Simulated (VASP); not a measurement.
Set up this calculation in VASP 6.6.1, as the native input.

```yaml
Task: single point
Functional: PBE
Potentials_or_basis: VASP PAW PBE potentials, release 64 (Ti_sv, Te)
Cutoff: 520 eV
k_mesh: 6 × 6 × 3
Occupations: gaussian, width 0.0903 eV
Spin: no spin polarisation
Dipole_correction: no
Further_INCAR_settings: ALGO = Normal; EDIFF = 1e-06; NBANDS = 16
```

The structure of TiTe (a cell with a defect) lies in POSCAR:

```
TiTe
1.0
    3.7756750000     -0.0003340000      0.0001130000
   -1.8881270000      3.2696670000      0.0000520000
    0.0001960000      0.0002180000      6.5414000000
Ti Te
1 1
Direct
    0.9869930000      0.0367780000      0.0174190000
    0.6987280000      0.3597080000      0.7521440000
```

The cell was built by a generator and needn't be a form met in nature.

The input as run:

INCAR

```
ALGO     = Normal         # electronic algorithm
EDIFF    = 1E-6           # SCF threshold, eV
ENCUT    = 520            # plane-wave cutoff, eV
GGA      = PE             # functional
ISIF     = 2              # what is computed and relaxed
ISMEAR   = 0              # smearing method
LASPH    = T              # aspherical terms in the spheres
LCHARG   = F              # write CHGCAR
LREAL    = F              # projectors in reciprocal space
LWAVE    = F              # write WAVECAR
NBANDS   = 16             # bands
NELM     = 100            # most SCF steps
PREC     = Accurate       # precision mode
SIGMA    = 0.0903         # smearing width, eV
```

KPOINTS

```
k-points
0
Gamma
  6 6 3
```

Potentials or basis: VASP PAW PBE potentials, release 64 (Ti_sv, Te).

The run is started by

```bash
$ cat potpaw_PBE.64/Ti_sv/POTCAR potpaw_PBE.64/Te/POTCAR > POTCAR
$ mpirun -np 1 vasp_std > vasp.out
```

Results of the run:

| Item | Value |
| --- | --- |
| Pressure | -4.1 GPa |
| Largest force | 0.832 eV/Å |
| Band gap on the k mesh | none (metal or under the smearing width) |

It took 64 s on 1 thread of Intel(R) Xeon(R) 6975P-C (Granite Rapids), with other jobs on the host, peak memory 0.23 GiB.
